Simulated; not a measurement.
# InF3: a short molecular-dynamics run, part 2 of 2

Aim: set InF3 (a partly substituted structure, 8 atoms, not relaxed) in motion for 60 steps of 1 fs at constant energy, with velocities drawn for 2000 K, and see how temperature, energy and positions respond.

DFT LDA, plane waves, PAW, scalar-relativistic, no spin polarisation.

## 4. The trajectory

One step in 4; energies are changes from step 0; msd is the mean square displacement from the start, the centre of mass held:

```
time (fs)  T (K)  potential energy change (meV/atom)  total energy change (meV/atom)  msd F (Å²)  msd In (Å²)
      0.0   2000                                 0.0                            0.00       0.000        0.000
      4.0   1932                                 7.8                            0.05       0.004        0.000
      8.0   1777                                25.3                            0.14       0.015        0.002
     12.0   1710                                33.0                            0.17       0.032        0.003
     16.0   1775                                25.6                            0.10       0.054        0.005
     20.0   1815                                21.0                            0.02       0.080        0.007
     24.0   1660                                38.4                            0.04       0.110        0.008
     28.0   1346                                74.2                            0.14       0.144        0.009
     32.0   1072                               105.2                            0.21       0.176        0.010
     36.0   1000                               113.3                            0.19       0.205        0.009
     40.0   1106                               101.3                            0.13       0.229        0.008
     44.0   1268                                83.0                            0.12       0.248        0.007
     48.0   1439                                63.6                            0.13       0.262        0.006
     52.0   1626                                42.4                            0.11       0.273        0.005
     56.0   1781                                24.9                            0.09       0.280        0.005
     60.0   1839                                18.3                            0.09       0.285        0.006
```

time (fs), T (K) and a bar:
```
      0.0       2000 ##############################
      3.0       1963 #############################
      5.0       1894 ###########################
      8.0       1777 #######################
     10.0       1725 ######################
     13.0       1717 #####################
     16.0       1775 #######################
     18.0       1812 ########################
     21.0       1797 ########################
     23.0       1719 ######################
     26.0       1512 ###############
     29.0       1264 ########
     31.0       1125 ####
     34.0       1008 
     37.0       1015 
     39.0       1070 ##
     42.0       1185 #####
     44.0       1268 ########
     47.0       1394 ############
     50.0       1532 ################
     52.0       1626 ###################
     55.0       1749 ######################
     57.0       1806 ########################
     60.0       1839 #########################
```

## 5. Frames from the trajectory

Positions (Å) and forces (eV/Å):

```xyz
8
Lattice="5.437 -0.004 0.000 -2.722 4.719 -0.014 -2.719 1.561 4.680" Properties=species:S:1:pos:R:3:forces:R:3 pbc="T T T" time_fs=8.0 T=1777 dE=0.2028
In   -5.244    6.202    4.544   -3.097    1.738   -1.313
In    0.079    3.119    2.225   -0.695    2.637   -2.638
F    -1.622    3.742    1.262    1.075   -1.592    1.359
F     0.678    1.561    1.162   -0.084   -0.776   -0.983
F     1.143    4.569    1.110    0.202   -0.167   -0.233
F     1.579    2.936    3.331    3.374   -0.879    2.469
F    -0.682    4.560    3.623    0.690    0.974    0.027
F    -0.938    2.119    3.498   -1.466   -1.935    1.312
8
Lattice="5.437 -0.004 0.000 -2.722 4.719 -0.014 -2.719 1.561 4.680" Properties=species:S:1:pos:R:3:forces:R:3 pbc="T T T" time_fs=15.0 T=1752 dE=0.2250
In   -5.240    6.186    4.520   -1.731    2.054    0.416
In    0.051    3.120    2.236    1.137    2.961   -3.049
F    -1.667    3.682    1.369    0.035   -0.503   -0.072
F     0.710    1.582    1.183   -0.048   -0.915   -1.124
F     1.172    4.691    1.003   -0.307   -0.805    0.428
F     1.593    2.878    3.335    2.635   -0.579    1.676
F    -0.575    4.578    3.649    0.230    0.229   -0.381
F    -0.929    2.168    3.521   -1.952   -2.443    2.106
8
Lattice="5.437 -0.004 0.000 -2.722 4.719 -0.014 -2.719 1.561 4.680" Properties=species:S:1:pos:R:3:forces:R:3 pbc="T T T" time_fs=22.0 T=1765 dE=0.2124
In   -5.243    6.179    4.498   -1.144    2.543    2.226
In    0.027    3.132    2.236    2.575    1.280   -1.211
F    -1.710    3.609    1.475   -0.744    0.220   -1.022
F     0.740    1.582    1.178   -0.185   -0.332   -0.604
F     1.194    4.794    0.907   -0.755   -1.156    1.042
F     1.670    2.806    3.379    0.645    0.066    0.059
F    -0.463    4.600    3.665   -0.344   -1.376   -1.129
F    -0.963    2.159    3.592   -0.046   -1.244    0.639
8
Lattice="5.437 -0.004 0.000 -2.722 4.719 -0.014 -2.719 1.561 4.680" Properties=species:S:1:pos:R:3:forces:R:3 pbc="T T T" time_fs=30.0 T=1190 dE=0.7346
In   -5.253    6.183    4.485   -1.656    1.631    3.941
In    0.012    3.152    2.230    2.748   -0.444   -0.197
F    -1.781    3.531    1.567   -0.746    0.455   -1.285
F     0.768    1.574    1.155   -0.397    0.471    0.139
F     1.196    4.876    0.829   -1.180   -1.452    1.647
F     1.776    2.728    3.429   -1.068    1.138   -1.523
F    -0.344    4.583    3.649   -0.550   -2.098   -1.294
F    -0.997    2.115    3.689    2.850    0.299   -1.427
8
Lattice="5.437 -0.004 0.000 -2.722 4.719 -0.014 -2.719 1.561 4.680" Properties=species:S:1:pos:R:3:forces:R:3 pbc="T T T" time_fs=38.0 T=1039 dE=0.8712
In   -5.271    6.195    4.491   -1.082   -0.080    3.757
In    0.012    3.170    2.221    2.071   -1.661   -1.159
F    -1.874    3.468    1.617    0.008    0.505   -1.275
F     0.784    1.579    1.134   -0.526    0.768    0.418
F     1.161    4.911    0.804   -1.113   -1.601    1.714
F     1.850    2.686    3.432   -1.781    1.788   -2.264
F    -0.242    4.507    3.596   -0.283    0.108    0.295
F    -0.948    2.074    3.745    2.705    0.173   -1.486
8
Lattice="5.437 -0.004 0.000 -2.722 4.719 -0.014 -2.719 1.561 4.680" Properties=species:S:1:pos:R:3:forces:R:3 pbc="T T T" time_fs=45.0 T=1309 dE=0.6261
In   -5.292    6.207    4.513    0.008    0.050    2.374
In    0.021    3.178    2.209    1.401   -2.540   -2.537
F    -1.956    3.426    1.627    0.708    0.637   -1.308
F     0.784    1.603    1.127   -0.545    0.462    0.145
F     1.101    4.899    0.826   -0.584   -1.569    1.297
F     1.871    2.693    3.378   -1.228    1.088   -1.485
F    -0.161    4.441    3.556   -0.273    2.442    2.088
F    -0.836    2.043    3.756    0.514   -0.570   -0.575
8
Lattice="5.437 -0.004 0.000 -2.722 4.719 -0.014 -2.719 1.561 4.680" Properties=species:S:1:pos:R:3:forces:R:3 pbc="T T T" time_fs=52.0 T=1626 dE=0.3394
In   -5.314    6.218    4.545    0.241    0.809    1.151
In    0.036    3.177    2.187    0.548   -1.725   -2.130
F    -2.021    3.400    1.604    1.252    0.783   -1.255
F     0.770    1.637    1.122   -0.435   -0.283   -0.462
F     1.027    4.849    0.881    0.017   -1.412    0.812
F     1.861    2.727    3.288   -0.271   -0.028   -0.075
F    -0.087    4.431    3.564   -0.325    2.593    2.076
F    -0.709    1.999    3.752   -1.026   -0.737   -0.117
8
Lattice="5.437 -0.004 0.000 -2.722 4.719 -0.014 -2.719 1.561 4.680" Properties=species:S:1:pos:R:3:forces:R:3 pbc="T T T" time_fs=60.0 T=1839 dE=0.1462
In   -5.337    6.236    4.587    0.171    1.509    0.421
In    0.055    3.167    2.152   -0.557    0.319    0.258
F    -2.056    3.393    1.541    1.637    0.768   -0.847
F     0.743    1.666    1.101   -0.192   -1.286   -1.197
F     0.943    4.750    0.968    0.487   -0.932    0.292
F     1.843    2.765    3.183    0.487   -0.725    1.055
F    -0.012    4.492    3.631   -0.431    0.617    0.250
F    -0.594    1.928    3.742   -1.603   -0.270   -0.232
```

## 6. What came out

The summary covers parts 1 to 2.

| quantity | value |
| --- | --- |
| length | 60 steps of 1 fs |
| temperature, first and last step | 2000 and 1839 K |
| temperature, second half | mean 1368 K, from 997 to 1839 K |
| potential energy, second half | +72 meV/atom from the start |
| largest change of the total energy | 0.22 meV/atom |
| mean square displacement, second half | F 0.241, In 0.007 Å² |

In words: The temperature starts at 2000 K and averages 1368 K in the second half, where it ranges from 997 to 1839 K. The total energy strays from its start by at most 0.22 meV/atom, 0.1 % of the mean kinetic energy, which is good for a step of 1 fs. The farthest move is 0.78 Å against a mean nearest distance of 1.9 Å: a large displacement, and the run is too short to tell whether atoms leave their places. Settings off the usual here: hamiltonian.xc, basis.ecutwfc, accuracy. Averages from a run of 60 fs with 8 atoms are rough. The k-mesh is coarse.

Timing: the run behind this (8 atoms in its input) needed 61 s (wall time) on 2 threads of Intel Xeon 6975P-C (Granite Rapids). Launch command: `dft run input.yaml --threads 2 --pin off --max-ram 2560MiB --backend cpu --events-out ev --progress --plain --runs-dir out`. The host was shared, so the time is rough. The program was a development build.
